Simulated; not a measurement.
**Structures of K4ReRh: which is lowest?**

Plane-wave DFT with scalar-relativistic PAW potentials, cutoff 420 eV, Γ-centred meshes chosen by cell and gap, Gaussian smearing with energies taken to zero width. Every cell was relaxed (cell and atoms) in a run of its own, within the symmetry of its start. Functional: PBE.

Relaxed structures (starts from databases or built by putting these elements on another compound's sites):
A. I4_1/amd, 12 atoms in the computed cell, a = 12.706 Å, c = 5.490 Å; sites (symmetry × multiplicity) K .m. × 16, Re -4m2 × 4, Rh -4m2 × 4; start: built
B. F-43m, 6 atoms in the computed cell, a = 8.843 Å; sites (symmetry × multiplicity) K .3m × 16, Re -43m × 4, Rh -43m × 4; start: built

Rank them by energy. Could pressure change the order?

| structure | group | E − E(lowest) (meV/atom) | V (Å³/atom) | gap on mesh (eV) |
| --- | --- | --- | --- | --- |
| A | I4_1/amd | 0.0 | 36.93 | 0.00 |
| B | F-43m | 588 | 28.81 | 0.00 |

A is lowest, 588 meV/atom under B. B is denser by 8.11 Å³/atom, so pressure favours it: ΔE/ΔV, with ΔE in eV and 1 eV/Å³ = 160.2 GPa, gives about 12 GPa for equal enthalpy if both cells were rigid, a rough figure since the two compress differently. Other structures may lie lower than all of these, and vibrations aren't counted.

Spin-orbit coupling is left out, which matters for the bands of heavy elements.

Of two timed runs behind this (PBE cell relaxation; inputs of 6 to 12 atoms), the shorter took 26 s of wall time and the longer 8.1 min, on one thread of AMD EPYC 9R45 (Zen 5) or Arm Neoverse V2. Launch command: `dft run input.yaml --threads 1 --pin off --max-ram 2560MiB --backend cpu --events-out ev --progress --plain --runs-dir out`. The hosts were shared, so the times are rough. The program was a development build.
